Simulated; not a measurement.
Method: DFT PBE, scalar-relativistic, plane waves, PAW. All cells share a 420 eV cutoff and Γ-centred k meshes spaced at most about 0.3 Å⁻¹ (about 0.25 or finer for metals, 2π included). No spin polarisation.

Temperature and zero-point effects are left out.

Question: Order these relaxed structures of BaYb2NbRh3 by energy, lowest first, with the energy over the lowest of them.
A.

Space group P4/mmm (No. 123). a = 3.821 Å, b = 3.821 Å, c = 11.661 Å, α = 90.00°, β = 90.00°, γ = 90.00°
```json
{"atom": "Ba", "site": "1c", "symmetry": "4/mmm", "x": "0.5000", "y": "0.5000", "z": "0.0000"}
{"atom": "Yb", "site": "2h", "symmetry": "4mm", "x": "0.5000", "y": "0.5000", "z": "0.7204"}
{"atom": "Nb", "site": "1b", "symmetry": "4/mmm", "x": "0.0000", "y": "0.0000", "z": "0.5000"}
{"atom": "Rh", "site": "2g", "symmetry": "4mm", "x": "0.0000", "y": "0.0000", "z": "0.2604"}
{"atom": "Rh", "site": "1d", "symmetry": "4/mmm", "x": "0.5000", "y": "0.5000", "z": "0.5000"}
```

B.

Space group P4/mmm (No. 123). a = 5.593 Å, b = 5.593 Å, c = 5.423 Å, α = 90.00°, β = 90.00°, γ = 90.00°
```tsv
atom	site	symmetry	x	y	z
Ba	1a	4/mmm	0.0000	0.0000	0.0000
Yb	2e	mmm.	0.0000	0.5000	0.5000
Nb	1c	4/mmm	0.5000	0.5000	0.0000
Rh	2f	mmm.	0.0000	0.5000	0.0000
Rh	1d	4/mmm	0.5000	0.5000	0.5000
```

C.

Space group P4mm (No. 99). a = 4.885 Å, b = 4.885 Å, c = 8.591 Å, α = 90.00°, β = 90.00°, γ = 90.00°
| atom | site | symmetry | x | y | z |
| --- | --- | --- | --- | --- | --- |
| Ba | 1b | 4mm | 0.5000 | 0.5000 | 0.0239 |
| Yb | 2c | 2mm. | 0.5000 | 0.0000 | 0.4376 |
| Nb | 1a | 4mm | 0.0000 | 0.0000 | 0.7860 |
| Rh | 2c | 2mm. | 0.5000 | 0.0000 | 0.7558 |
| Rh | 1b | 4mm | 0.5000 | 0.5000 | 0.6154 |

Answer: B (0 meV/atom), A (25 meV/atom), C (105 meV/atom). Counting all near atoms (those within 1.25 times the shortest distance at each site; a plus sign parts nearer from farther groups; a slash parts the counts of unlike sites): B has Ba 4, Yb 4, Nb 6, Rh 6; A has Ba 2+12, Yb 5, Nb 6, Rh 5/6; C has Ba 5+4, Yb 3, Nb 4, Rh 2+3/8. All come from invented guesses. The lowest form computed isn't among them: it has space group P4mm (No. 99), 25.5 Å³/atom and lies 35 meV/atom below the best shown.

For metals, differences of a few meV/atom aren't resolved. The 4f shell of Yb is treated without a Hubbard U. Cells relaxed within their symmetry can be saddle points. Some types were kept out of the candidates beforehand, so the set may lack a known form.
